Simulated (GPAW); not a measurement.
# WC (Cmmm) in GPAW: single point with PBE

Aim: the single point of WC with PBE.

All numbers are computed with GPAW 26.7.0; they aren't measurements. Logs are shortened: lines on timing, memory, paths and dates and some standing lists are left out, and cuts for length are marked. The log counts tension as positive stress, the text compression.

## Step 1: The structure

The structure is orthorhombic, space group Cmmm (No. 65). The conventional cell has a = 3.281 Å, b = 4.236 Å, c = 4.309 Å, α = 90.00°, β = 90.00°, γ = 90.00°. W (site symmetry mmm) has 4 W at 2.68 Å and 8 C at 2.71 to 3.02 Å as nearest neighbours. Around C (site symmetry mmm) lie 4 C at 2.68 Å and 8 W at 2.71 to 3.02 Å.

The cell was built by a generator and needn't be a form met in nature.

## Step 2: Single point, PBE

Input file run.py:

```python
from ase.dft.bandgap import bandgap
from ase.io import read, write
from ase.units import GPa
from gpaw import GPAW, PW

atoms = read('POSCAR')

calc = GPAW(mode=PW(550),
            xc='PBE',
            kpts={'size': (8, 8, 5), 'gamma': True},
            occupations={'name': 'fermi-dirac', 'width': 0.05},
            nbands=19,
            maxiter=120,
            txt='gpaw.txt')
atoms.calc = calc
energy = atoms.get_potential_energy()
forces = atoms.get_forces()
stress = atoms.get_stress()
calc.write('gs.gpw')
write('result.traj', atoms)
print(f'Energy: {energy:.6f} eV')
print('Forces (eV/A):')
print(forces.round(4))
print('Stress (GPa):', (stress / GPa).round(3))
print('Fermi level:', round(calc.get_fermi_level(), 4), 'eV')
print(f'Gap: {bandgap(calc)[0]:.4f} eV, direct: {bandgap(calc, direct=True)[0]:.4f} eV')
```

Input file POSCAR:

```
WC
1.0
    1.6403461100     -2.1180379000      0.0000000000
    1.6403461100      2.1180379000      0.0000000000
    0.0000000000      0.0000000000      4.3094211000
W C
1 1
Direct
    0.5000000000      0.5000000000      0.5000000000
    0.0000000000      0.0000000000      0.0000000000
```

Potentials or basis: GPAW PAW data sets (gpaw-data 1.2.1), pw.

Run with:

```
> OMP_NUM_THREADS=1 python run.py
```

gpaw.txt:

```text
__  _  _
 | _ |_)|_||  |
 |__||  | ||/\| - 26.7.0

Input parameters:
  mode=PW(ecut=550.0),
  kpts=MonkhorstPack(size=(8, 8, 5), gamma=True),
  maxiter=120,
  nbands=19,
  occupations=Occupations(name='fermi-dirac', width=0.05),
  xc=XC(name='PBE')

Diagonalizing LCAO Hamiltonian
Converting LCAO to pw mode

           W

       C

Atoms  # Å, Bohr magnetons
|   | symbol |        x |        y |        z |    initial magnetic moments |
|---|--------|----------|----------|----------|-----------------------------|
| 0 |      W | 1.640346 | 0.000000 | 2.154711 | ( 0.0000,  0.0000,  0.0000) |
| 1 |      C | 0.000000 | 0.000000 | 0.000000 | ( 0.0000,  0.0000,  0.0000) |

Unit cell  # Å
| periodic |        x |         y |        z |  lengths |     angles |
|----------|----------|-----------|----------|----------|------------|
|      yes | 1.640346 | -2.118038 | 0.000000 | 2.678959 |  90.000000 |
|      yes | 1.640346 |  2.118038 | 0.000000 | 2.678959 |  90.000000 |
|      yes | 0.000000 |  0.000000 | 4.309421 | 4.309421 | 104.486947 |

Number of symmetries: 8
Symmetry operations  # r_c * U_cc + t_c -> r_c
|   | kind |            matrix            |
|---|------|------------------------------|
| 0 |  E   |  1, 0, 0,  0, 1, 0,  0, 0, 1 |
| 1 |  σ   |  1, 0, 0,  0, 1, 0,  0, 0,-1 |
| 2 |  σ   |  0, 1, 0,  1, 0, 0,  0, 0, 1 |
| 3 |  C2  |  0, 1, 0,  1, 0, 0,  0, 0,-1 |
| 4 |  σ   |  0,-1, 0, -1, 0, 0,  0, 0, 1 |
| 5 |  C2  |  0,-1, 0, -1, 0, 0,  0, 0,-1 |
| 6 |  C2  | -1, 0, 0,  0,-1, 0,  0, 0, 1 |
| 7 |  i   | -1, 0, 0,  0,-1, 0,  0, 0,-1 |

BZ-sampling:
  Number of BZ points: 320
  Number of IBZ points: 63

  Monkhorst-Pack size: [8, 8, 5]
  Monkhorst-Pack shift: [0.0625, 0.0625, 0.0]

K-points  # in reciprocal-cell coordinates
|     |                                coordinates |     weight |
|-----|--------------------------------------------|------------|
|   0 | (  0.00000000,   0.00000000,   0.00000000) | 0.00312500 |
|   1 | (  0.00000000,   0.00000000,   0.20000000) | 0.00625000 |
|   2 | (  0.00000000,   0.00000000,   0.40000000) | 0.00625000 |
|   3 | (  0.12500000,  -0.12500000,   0.00000000) | 0.00625000 |
|   4 | (  0.12500000,  -0.12500000,   0.20000000) | 0.01250000 |
|   5 | (  0.12500000,  -0.12500000,   0.40000000) | 0.01250000 |
|   6 | (  0.12500000,   0.00000000,   0.00000000) | 0.01250000 |
|   7 | (  0.12500000,   0.00000000,   0.20000000) | 0.02500000 |
|   8 | (  0.12500000,   0.00000000,   0.40000000) | 0.02500000 |
|   9 | (  0.12500000,   0.12500000,   0.00000000) | 0.00625000 |
| ... |                                            |            |
|  62 | (  0.50000000,   0.50000000,   0.40000000) | 0.00625000 |

Plane wave coefficients: 894
Cutoff: 550.0 eV

Spin-components: 1 (collinear spins)
Bands:           19
Projectors:      11
Spin-degeneracy: 2
Datatype:        complex128

Parallelization:
  kpt:    1
  domain: 1
  band:   1

Density:
  Valence electrons: 18.0
  Components: 1
  Grid points: [15 15 24]
  Charge: 0.0  # |e|

Potential:
  Grid points: [15 15 24]

species:
  W:
    name:    Tungsten
    Z:       74.0
    valence: 14
    core:    60
    charge:  0.0  # [|e|]
    compensation charges:
      type: gauss
      rc: 0.40  # [Å]
      lmax: 2
    cutoffs:
      filter: 2.36  # [Å]
      core: 3.02  # [Å]
    projectors
    | kind |    occ | energy [eV] | rcut [Å] |
    |------|--------|-------------|----------|
    |   5s |  2.000 |     -78.830 |    1.344 |
    |   6s |  2.000 |      -5.697 |    1.344 |
    |   5p |  6.000 |     -43.233 |    1.355 |
    |   6p |  0.000 |      -1.367 |    1.355 |
    |   5d |  4.000 |      -4.494 |    1.228 |
    |    d |        |      22.717 |    1.228 |

    Using partial waves for W as LCAO basis

  C:
    name:    Carbon
    Z:       6.0
    valence: 4
    core:    2
    charge:  0.0  # [|e|]
    compensation charges:
      type: gauss
      rc: 0.20  # [Å]
      lmax: 2
    cutoffs:
      filter: 1.14  # [Å]
      core: 1.14  # [Å]
    projectors
    | kind |    occ | energy [eV] | rcut [Å] |
    |------|--------|-------------|----------|
    |   2s |  2.000 |     -13.751 |    0.635 |
    |   2p |  2.000 |      -5.284 |    0.635 |
    |    s |        |      13.461 |    0.635 |
    |    p |        |      21.927 |    0.635 |
    |    d |        |       0.000 |    0.635 |

    Using partial waves for C as LCAO basis

Reference energy: -439799.299771  # eV

eigensolver:
  PPCG
  Converge bands: occupied
  niter=2

density mixing:
  MSR1-Mixer
  Pratt-step length: 0.05
  Maximum mixing coefficient: 0.75
  Old densities: 10
  SVD Regularization: 0.005
  Good broyden scale: 1.0
  Trust region scale: 1.0
  Backstep threshold: 4.0
  History deletion threshold: 6.0
  Fourier metric: weight=20.0, sigma=0.015

occupation numbers:
  Fermi-Dirac:
    width: 0.0500  # eV

poisson solver:
  ecut: 4400.0  # eV

xc functional:
  name: PBE with 2 nearest neighbor stencil

convergence criteria:
- Maximum [total energy] change in last 3 cyles: 0.0005 eV / valence electron
- Maximum integral of absolute [dens]ity change: 0.0001 electrons / valence electron
- Maximum integral of absolute [eigenst]ate change: 4e-08 eV^2 / valence electron
maximum number of iterations: 120

SCF iterations
|iter     | |      energy | eigst |  dens |
|---------|-|-------------|-------|-------|
|iter:   1| |  -15.702635 | -0.31 |       |
|iter:   2| |  -15.589339 | -2.90 | -1.09 |
|iter:   3| |  -15.366417 | -2.21 | -1.15 |
|iter:   4| |  -15.316123 | -2.36 | -1.43 |
|iter:   5| |  -15.317342 | -4.00 | -2.07 |
|iter:   6| |  -15.317553c| -4.57 | -2.36 |
|iter:   7| |  -15.317561c| -6.60 | -3.37 |
|iter:   8| |  -15.317562c| -7.52c| -3.92 |
|iter:   9| |  -15.317562c| -7.69c| -4.66c|

Converged in 9 steps
Energy contributions relative to reference atoms: (reference = -439799.299771)

Energy contributions:
  Kinetic:         -15.486624
  Coulomb:          10.171159
  Zero:             -0.031071
  External:          0.000000
  Xc:               -9.962735
  Entropy:          -0.016584
  Spinorbit:         0.000000
  ----------------------------
  Free energy:     -15.325854
  Extrapolated:    -15.317562

dipole moment: (-6.603126, -0.000000, -8.673673)  # |e|*Ang

Fermi level: 9.173
Eigenvalues  # (at kpt = [0.000, 0.000, 0.000])
| band index |      eig [eV] | occ [0-2] |
|------------|---------------|-----------|
|          0 |       -65.299 |     2.000 |
|          1 |       -29.877 |     2.000 |
|          2 |       -29.226 |     2.000 |
|          3 |       -28.950 |     2.000 |
|          4 |        -3.085 |     2.000 |
|          5 |         3.708 |     2.000 |
[... 8 lines left out ...]
|         14 |        20.812 |     0.000 |
|         15 |        23.904 |     0.000 |
|        ... |               |           |
|         18 |        27.508 |     0.000 |

No gap
No difference between direct/indirect transitions

Forces  # eV/Ang
|        x |       y |       z |
|----------|---------|---------|
|  0.00000 | 0.00000 | 0.00000 |  # W    0
| -0.00000 | 0.00000 | 0.00000 |  # C    1

Stress tensor  # eV/Ang^3
|        x |        y |        z |
|----------|----------|----------|
| 0.220443 | 0.000000 | 0.000000 |
| 0.000000 | 0.013837 | 0.000000 |
| 0.000000 | 0.000000 | 0.359322 |

# Writing to gs.gpw (mode='')
```

It took 17 s on 1 thread of Arm Neoverse V1, shared host; peak memory 0.15 GiB.

The run converged, but some of its settings lie outside the range that counts as converged, so its numbers aren't taken as properties of the crystal.

What came out:

| Property | Result |
| --- | --- |
| Free energy | -15.3259 eV |
| Pressure | -31.7 GPa |
| Band gap on the k mesh | none (metal or under the smearing width) |

Caveat: the cutoff is short for stress and forces, so pressures can be off by a GPa or more; the pressure on the cell as given is tens of GPa.
